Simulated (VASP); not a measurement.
Runs of VASP 6.6.1 on LaSe. It takes space group Fm-3m (No. 225, cubic). Conventional cell: a = 6.108 Å, b = 6.108 Å, c = 6.108 Å, α = 90.00°, β = 90.00°, γ = 90.00°. La (site symmetry m-3m) has 6 Se at 3.05 Å as nearest neighbours. Se (site symmetry m-3m) has 6 La at 3.05 Å as nearest neighbours. The cell was built by a generator and needn't be a form met in nature.

```csv
task,level,U,cell,k mesh,cutoff (eV),gap on the mesh (eV),pressure (GPa),relaxed volume (Å³/atom)
single point,PBE,-,"Fm-3m, 28.48 Å³/atom",5 × 5 × 5,520,none,-0.1,-
single point,PBEsol,-,"Fm-3m, 27.32 Å³/atom",8 × 8 × 8,520,none,0.0,-
relaxation of cell and atoms,PBE+U,La f U = 8.0 eV,relaxed,5 × 5 × 5,600,none,0.0,29.09
relaxation of cell and atoms,PBE,-,relaxed,5 × 5 × 5,600,none,0.0,28.45
relaxation of cell and atoms,PBEsol,-,relaxed,8 × 8 × 8,600,none,0.0,(a)
single point,PBE+U,La f U = 8.0 eV,"Fm-3m, 29.13 Å³/atom",5 × 5 × 5,520,none,-0.1,-
```

Alike in all rows: potentials or basis VASP PAW PBE potentials, release 64 (La, Se); no spin polarisation; smearing fermi-dirac 0.1159 eV.

Problem. Fill in the values left out.

Solution. (a) 27.30.

Caveats: the PAW data sets were made with another functional, which shifts forces and pressure a little (some runs); U without spin polarisation on a metal has little footing (some runs).

A k mesh can miss the band edges, and the runs leave out spin-orbit coupling on La, Se.

A gap of «none» marks a metal or a gap under the smearing width.

Wall time of the runs with 2 atoms in the input: PBE+U single point, 22 s; PBEsol single point, 33 s; PBE cell relaxation, 58 s; PBE+U cell relaxation, 64 s; PBE single point, 67 s; PBEsol cell relaxation, 5.1 min. They ran on one MPI rank of Intel Xeon Platinum 8259CL (Skylake/Cascade Lake). Launch command: `mpirun -np 1 vasp_std > vasp.out`. Each time covers all that its run computed. The hosts were shared, so the times are rough.
